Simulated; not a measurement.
Al started midway between two neighbours in cubic perovskite KTaO3, 41 atoms, charge +2

Computed with DFT, PBEsol, PAW, plane waves.

Command:

```sh
dft run in.yaml --threads 8 --pin off --max-ram 118750MiB --runs-dir r --events-out ev --progress --plain --backend cuda --devices 0,
```

The input less its lattice and atoms (starting moments on atoms near the defect: 1 μB in all):

```yaml
crystal:
  symmetry: { detect: false }
kpoints:
  mp_grid: { grid: [1, 1, 1], shift: [0.25, 0.25, 0.25] }
hamiltonian:
  xc: pbesol
total_charge: 2
magnetization:
  spin_polarized: true
scf:
  occupations: { method: fermi_dirac, width: 0.01 }
relax:
  f_tol: 0.03
  max_steps: 80
  escape_saddle: false
  adjacent_minimum: "off"
output:
  forces: true
  eigenvalues: true
  populations: true
  charged_corrections: { epsilon: 200 }
```

Start:

```xyz
41
Lattice="7.9709 0.0000 0.0000 0.0000 7.9709 0.0000 0.0000 0.0000 7.9709" Properties=species:S:1:pos:R:3 pbc="T T T"
K     0.0099    0.0746    7.9644
K     0.0052    0.0177    3.9748
K     0.0153    3.9900    7.9551
K     0.0097    3.9524    3.9839
K     3.9917    0.0318    7.9537
K     3.9894    0.0072    3.9513
K     3.9640    3.9815    7.9381
K     4.5877    4.6420    4.0064
Ta    1.9933    2.0124    1.9921
Ta    2.0128    1.9765    5.9892
Ta    2.0228    5.9554    1.9865
Ta    2.0075    5.9680    5.9771
Ta    5.9584    1.9789    1.9980
Ta    5.9663    1.9367    5.9825
Ta    5.9473    5.9566    1.9741
Ta    5.9753    5.9337    5.9768
O     1.9615    2.0062    7.9681
O     1.3188    1.4215    3.9548
O     2.0044    6.0099    0.0177
O     2.0371    5.9873    3.9996
O     5.9660    1.9979    7.9358
O     5.9959    1.9836    3.9757
O     5.9664    5.9913    7.9589
O     6.0022    6.0106    3.9499
O     0.0239    2.0230    1.9947
O     7.9314    2.0027    6.0053
O     0.0192    5.9945    1.9856
O     7.9616    5.9582    6.0156
O     4.0016    2.0008    1.9940
O     3.9764    1.9783    6.0121
O     3.9909    6.0177    2.0019
O     4.0246    5.9785    5.9816
O     2.0122    7.9687    1.9795
O     1.9724    0.0034    5.9604
O     1.9693    3.9557    1.9819
O     2.0132    4.0185    6.0209
O     5.9690    0.0020    1.9665
O     6.0006    7.9391    5.9869
O     5.9876    3.9660    1.9977
O     5.9598    3.9446    6.0021
Al    2.9784    3.0051    4.0064
```

Steps:

| step | energy less the first (eV) | largest force component (eV/Å) |
| --- | --- | --- |
| start | 0.000 | 7.356 |
| 1 | -4.332 | 4.713 |
| 2 | -6.537 | 3.889 |
| 3 | -8.252 | 1.187 |
| 4 | -8.867 | 0.829 |
| 5 | -8.875 | 0.840 |
| 6 | -8.959 | 0.403 |
| 7 | -8.968 | 0.055 |
| 8 | -8.968 | 0.037 |
| 9 | -8.968 | 0.032 |
| 10 | -8.968 | 0.028 |

A structure on the way, about -6.54 eV from the start:

```
K Ta O Al
1.0
     7.97088    0.00000    0.00000
     0.00000    7.97088    0.00000
     0.00000    0.00000    7.97088
K Ta O Al
8 8 24 1
Direct
  0.99461 0.99715 0.00087
  0.99070 0.99734 0.49800
  0.99602 0.50180 0.00044
  0.99230 0.50331 0.49944
  0.50306 0.99609 0.00102
  0.50238 0.99052 0.49897
  0.50559 0.50444 0.00033
  0.57127 0.57021 0.50095
  0.23467 0.23588 0.24199
  0.23592 0.23294 0.76196
  0.25576 0.74406 0.24802
  0.25534 0.74250 0.74725
  0.74280 0.25571 0.25073
  0.74524 0.25455 0.74992
  0.75860 0.75852 0.24470
  0.75846 0.75772 0.75465
  0.25130 0.25349 0.99955
  0.19127 0.19394 0.50062
  0.25774 0.72557 0.99990
  0.26046 0.75208 0.50053
  0.72499 0.25714 0.99810
  0.75402 0.25975 0.49913
  0.75734 0.75880 0.99934
  0.76230 0.76373 0.49790
  0.99473 0.25113 0.23290
  0.99303 0.25145 0.76590
  0.00780 0.74968 0.24835
  0.00659 0.74728 0.75095
  0.49156 0.25628 0.27513
  0.48875 0.25637 0.72506
  0.50607 0.75327 0.24968
  0.50642 0.75308 0.75018
  0.25032 0.99392 0.23527
  0.24813 0.99385 0.76524
  0.25497 0.48949 0.27565
  0.25790 0.49143 0.72371
  0.74859 0.00779 0.24818
  0.74888 0.00658 0.75061
  0.75277 0.50598 0.24878
  0.75131 0.50565 0.75070
  0.36963 0.36907 0.50218
```

End:

```
K Ta O Al
1.0
     7.97088    0.00000    0.00000
     0.00000    7.97088    0.00000
     0.00000    0.00000    7.97088
K Ta O Al
8 8 24 1
Direct
  0.99290 0.99323 0.99996
  0.99259 0.99287 0.50113
  0.98891 0.50284 0.00039
  0.98928 0.50437 0.49989
  0.50251 0.98926 0.00038
  0.50415 0.98947 0.49989
  0.50588 0.50592 0.99980
  0.56587 0.56595 0.50081
  0.22645 0.22667 0.23804
  0.22792 0.22815 0.76331
  0.25870 0.73797 0.25404
  0.25783 0.73816 0.74847
  0.73772 0.25897 0.25409
  0.73783 0.25808 0.74836
  0.76184 0.76201 0.24596
  0.76082 0.76099 0.75469
  0.26254 0.26284 0.00046
  0.21145 0.21174 0.49978
  0.25408 0.71172 0.99851
  0.25613 0.76672 0.49950
  0.71151 0.25421 0.99854
  0.76654 0.25621 0.49952
  0.75742 0.75770 0.99948
  0.76672 0.76687 0.49901
  0.99154 0.25078 0.22744
  0.99254 0.25299 0.77106
  0.00728 0.74633 0.24619
  0.00757 0.74707 0.75232
  0.48658 0.26722 0.31355
  0.48654 0.26791 0.68565
  0.50503 0.75088 0.24769
  0.50560 0.75212 0.75091
  0.25041 0.99179 0.22735
  0.25280 0.99280 0.77103
  0.26698 0.48685 0.31357
  0.26759 0.48680 0.68554
  0.74596 0.00752 0.24622
  0.74669 0.00781 0.75231
  0.75059 0.50528 0.24768
  0.75189 0.50584 0.75098
  0.36638 0.36658 0.49924
```

The run converged.

Time: 19 s of wall time on one NVIDIA GB300 with 8 processor threads, on a host shared with other runs; peak host memory 1.9 GiB.

How much energy did the relaxation gain, and which atom moved most?

8.97 eV in 10 steps, from a start with small random displacements (neighbours that lie too close to an added atom are first pushed off) (the gain also holds any tilting of the ideal host); atom 36 (O) moved 0.59 Å, the median atom 0.13 Å (drift of the whole cell removed).

The moment started at 1 μB and ended at 1.0 μB; no other spin state is shown. The one k point has no symmetry partners, which can distort the end along one axis.
